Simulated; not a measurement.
An ordered 4-atom cell of AlBAs2 on the zincblende lattice (R3m), relaxed with r2SCAN: 3 runs in a PAW code, each a calculation of independent-particle optics. It is trigonal, R3m (No. 160); conventional cell a = 3.694 Å, c = 18.573 Å, 18.29 Å³ an atom. B has 4 As at 2.07–2.23 Å; Al has 4 As at 2.35–2.46 Å; As has 3 B at 2.23 Å and 1 Al at 2.46 Å; As has 1 B at 2.07 Å and 3 Al at 2.35 Å. Spin-unpolarised throughout. Whether this structure exists isn't addressed.

```
CELL_PARAMETERS angstrom
1.84717 1.06647 6.19099
-1.84717 1.06647 6.19099
0.00000 -2.13293 6.19099
ATOMIC_POSITIONS crystal
B 0.99786 0.99786 0.99786
Al 0.49929 0.49929 0.49929
As 0.36669 0.36669 0.36669
As 0.88615 0.88615 0.88615
```

On meshes this coarse, single peaks can be features of the mesh. No local fields, no excitons; the zone sum runs over the cells of the mesh, and ε∞ includes the bands left out of the spectrum. Up to four peaks are listed, those above 15 % of the tallest and inside the complete range; the four can differ from row to row.

| functional | k mesh | broadening (eV) | scissors (eV) | range (eV) | direct gap on the mesh before scissors (eV) | ε∞ xx | ε∞ yy | ε∞ zz | complete up to (eV) | tallest peaks of mean ε₂ (eV) |
| --- | --- | --- | --- | --- | --- | --- | --- | --- | --- | --- |
| PBE | 6×6×6 | 0.1 | 0.00 | 0–12 | 0.59 | 11.73 | 11.73 | 11.59 | 12.0 | 4.55 |
| r2SCAN | 6×6×6 | 0.1 | 0.00 | 0–12 | 0.87 | 10.14 | 10.14 | 10.08 | 12.0 | 5.00 5.60 |
| PBE | 6×6×6 | 0.1 | 0.80 (to HSE06) | 0–12 | 0.59 | 9.91 | 9.91 | 9.92 | 12.0 | 5.35 |

Spin-orbit coupling is left out.

Timing: 3 timed runs behind this (inputs of 4 atoms) needed 23 to 34 s of wall time each, on 4 threads of Arm Neoverse V2. Launch command: `dft run input.yaml --threads 4 --pin off --max-ram 3686MiB --backend cpu --events-out ev --progress --plain --runs-dir out`. The hosts were shared, and the program was a development build.
